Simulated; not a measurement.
A generator proposed this cell of Si₃Ni₂Pt.

```
CELL_PARAMETERS angstrom
3.19055 0.00000 0.00000
0.00000 10.35240 0.00000
0.00000 0.00000 4.95220
ATOMIC_POSITIONS crystal
Si 0.50000 0.16667 0.84230
Si 0.50000 0.50000 0.84230
Si 0.50000 0.83333 0.84230
Si 0.00000 0.00000 0.15770
Si 0.00000 0.33333 0.15770
Si 0.00000 0.66667 0.15770
Ni 0.50000 0.16667 0.34422
Ni 0.50000 0.83333 0.34422
Ni 0.00000 0.33333 0.65578
Ni 0.00000 0.66667 0.65578
Pt 0.50000 0.50000 0.34422
Pt 0.00000 0.00000 0.65578
```

These are results of an electronic-structure code, DFT PBE, scalar-relativistic, plane waves, PAW, not measurements. Cutoff 420 eV; k points 6×2×4 on the computed 12-atom cell (Γ-centred); Gaussian smearing, width 0.10 eV; collinear spin from starting moments 0.0 0.0 0.0 0.0 0.0 0.0 -2.0 2.0 2.0 -2.0 0.0 0.0 μB.

Energies over the elements count from the elements' standard structures at the same level, with no fitted energy shifts.

Question: How far from equilibrium is it?

Answer: The pressure is -9.5 GPa (the mean over three directions, positive in compression), the largest force is 0.79 eV/Å, and the energy is −0.41 eV/atom against the elements. The shortest distance is 2.47 Å.

Question: Is it a good guess?

Answer: A fair one: relaxing gains under 0.1 eV/atom (the start's value is from the coarse mesh, so the gain is rough) in 14 ionic steps and ends at −0.47 eV/atom on the finer mesh. The symmetry stays Pmmn (No. 59). The volume per atom shrinks by 5.9 %, from 13.6 to 12.8 Å³. The shortest distance goes from 2.47 Å (Si–Ni and Si–Pt) to 2.37 Å (Si–Ni). Conventional cell: a = 3.321 Å, b = 9.568 Å, c = 4.843 Å. Around Si on a site of symmetry m lie 4 Ni at 2.37–2.47 Å, 2 Pt at 2.53 Å, 2 Si at 2.64 Å and 2 Si at 2.83 Å; Ni has 6 Si at 2.37–2.47 Å, 2 Ni at 2.80 Å and 2 Pt at 2.81 Å; Pt has 6 Si at 2.42–2.53 Å and 4 Ni at 2.81 Å; 1 more site not described.

The last run used a 12×4×8 mesh (in the run's order of axes) for its 12-atom cell and Gaussian smearing of 0.10 eV. These runs have no spin–orbit coupling, which can matter for Pt. Trial moments died out on the coarse mesh, so the last step has no spin; another magnetic start might hold. The relaxation can't lower the symmetry of the start, and the grade says only how near the guess is to its own end. A later test with randomly moved atoms came back to the same energy, though modes that don't fit the test's cell weren't probed.

Wall times with 12 atoms in the input, where recorded: PBE single point, 47 s; PBE cell relaxation (2 runs), 4.7 to 6.1 min each. They ran on 4 threads of Intel Xeon at 2.5 GHz (Skylake/Cascade Lake). Launch command: `dft run input.yaml --threads 4 --pin off --max-ram 8192MiB --backend cpu --events-out ev --progress --plain --runs-dir out`. Each time covers all that its run computed. The hosts were shared, and the program was a development build.
